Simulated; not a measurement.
Level of theory: DFT PBE, scalar-relativistic, plane waves, PAW. All cells share a 420 eV cutoff and Γ-centred k meshes spaced at most about 0.3 Å⁻¹ (about 0.25 or finer for metals, 2π included). No spin polarisation.

These are static total energies at zero pressure.

Two relaxed structures of Zr2W:

A.

```xyz
3
Lattice="2.8368 -1.4420 0.0000 2.8368 1.4420 0.0000 -1.1470 0.0000 7.5038" Properties=species:S:1:pos:R:3 pbc="T T T"
Zr    4.3217    0.0000    2.3443
Zr    0.2048    0.0000    5.1596
W     0.0000    0.0000    0.0000
```

B.

```xyz
3
Lattice="4.9565 0.0000 0.0000 -2.4783 4.2925 0.0000 0.0000 0.0000 2.8608" Properties=species:S:1:pos:R:3 pbc="T T T"
Zr    0.0000    0.0000    0.0000
Zr    0.0000    2.8617    1.4304
W     2.4783    1.4308    1.4304
```

Question: Which would you expect to be lower, and how large is the difference?

Answer: A is lower, by 11 meV/atom. A has space group C2/m (No. 12), 20.5 Å³/atom and no gap on its mesh; B has space group P-6m2 (No. 187), 20.3 Å³/atom and no gap. Counting all near atoms (those within 1.25 times the shortest distance at each site; a plus sign parts nearer from farther groups; a slash parts the counts of unlike sites), A has Zr 10, W 12 and B has Zr 5+6/2+12, W 5+6. Even the lower one lies +0.31 eV/atom against the reference forms of the elements (uncorrected), so neither is stable at this level. Both come from invented guesses. The lowest form computed isn't among them: it has space group I4/mcm (No. 140), 21.5 Å³/atom and lies 124 meV/atom below the best shown.

For metals, differences of a few meV/atom aren't resolved. Spin–orbit coupling, which can matter for W, is left out. Cells relaxed within their symmetry can be saddle points. Some structure types and database cells were kept out of the candidates from the start, so a known form may be missing.
